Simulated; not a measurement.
The calculation used DFT PBE, scalar-relativistic, plane waves, PAW. Settings: cutoff 420 eV, Γ-centred meshes spaced at most about 0.3 Å⁻¹, and about 0.25 Å⁻¹ or finer for metals (2π included), Gaussian smearing. No spin polarisation.

All energies are static (0 K, no zero-point motion).

**Question.** Which of these relaxed structures of La3Hf2O3 is the lowest in energy?
A.

```
La Hf O
1.0
     3.01773    1.74229    6.81363
    -3.01773    1.74229    6.81363
     0.00000   -3.48458    6.81363
La Hf O
3 2 3
Direct
  0.50000 0.50000 0.50000
  0.12323 0.12323 0.12323
  0.87677 0.87677 0.87677
  0.28982 0.28982 0.28982
  0.71018 0.71018 0.71018
  0.50000 0.50000 0.00000
  0.00000 0.50000 0.50000
  0.50000 0.00000 0.50000
```

B.

```
La Hf O
1.0
     3.41987    1.97446    4.13212
    -3.41987    1.97446    4.13212
     0.00000   -3.94892    4.13212
La Hf O
3 2 3
Direct
  0.50000 0.50000 0.00000
  0.00000 0.50000 0.50000
  0.50000 0.00000 0.50000
  0.11436 0.11436 0.11436
  0.88564 0.88564 0.88564
  0.00000 0.00000 0.50000
  0.50000 0.00000 0.00000
  0.00000 0.50000 0.00000
```

**Answer.** B. The other, A, lies 287 meV/atom higher. Forms: B R-3m; A R-3m. Counting O atoms around Hf and La (those within 1.25 times the shortest such distance or 1.15 times the sum of covalent radii, 1.27 where that leaves under three; the shortest distance is added where it exceeds 1.18 times the sum of covalent radii; a slash parts the counts of unlike sites): B has La 4, Hf 3; A has La 6 from 3.8 Å/6+3 from 3.9 Å, Hf 3. Both come from invented guesses.

These runs have no spin–orbit coupling, which can matter for Hf. In R-3m at 20.9 Å³/atom, R-3m at 26.9 Å³/atom an odd number of electrons in the primitive cell allows no gap without spin; a larger cell or a magnetic state could open one. A magnetic state wasn't ruled out in cells without spin, among them R-3m at 20.9 Å³/atom, R-3m at 26.9 Å³/atom. Cells relaxed within their symmetry can be saddle points. Some types were kept out of the candidates beforehand, so the set may lack a known form.
